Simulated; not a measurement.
Is this MgS structure stable?

It was reached by relaxing an invented guess, and it needn't be the stable form of this composition.

The calculation used DFT PBE+D3(BJ), scalar-relativistic, plane waves, PAW. Settings of the last relaxation (8-atom cell): 420 eV, 6×6×2 k points, Gaussian smearing of 0.02 eV, no spin polarisation.

```
Mg S
1.0
     3.99126    0.00000    0.00000
    -1.99563    3.45653    0.00000
     0.00000    0.00000   12.91185
Mg S
4 4
Direct
  0.66667 0.33333 0.03825
  0.00000 0.00000 0.28733
  0.00000 0.00000 0.78733
  0.33333 0.66667 0.53825
  0.66667 0.33333 0.22688
  0.00000 0.00000 0.97650
  0.00000 0.00000 0.47650
  0.33333 0.66667 0.72688
```

Energies over the elements count from the elements' standard structures at the same level, with no fitted energy shifts.

**Question.** These tests were run: energy against the elements; random kick, then relaxation without symmetry; phonons on a 2×2×1 q mesh. What do they show?

**Answer.**

| test | result |
| --- | --- |
| energy against the elements | −1.460 eV/atom |
| random kick, then relaxation without symmetry | returns |
| phonons on a 2×2×1 q mesh | no imaginary mode on the mesh |

It fails none of these tests. Whether a mixture of other phases lies lower isn't tested here.

The kick test ran on a coarse mesh. The run for the phonons used a 6×6×2 k mesh.

Wall-clock times, where recorded: PBE+D3(BJ) single point (8 atoms), 14 s; PBE+D3(BJ) cell relaxation (2 runs, 8 atoms), 34 s to 3.7 min each; PBE+D3(BJ) phonon run, 20 min. They ran on one thread of Intel Xeon at 2.5 GHz (Skylake/Cascade Lake). Each time covers all that its run computed. The hosts were shared, so the times are rough. The program was a development build.
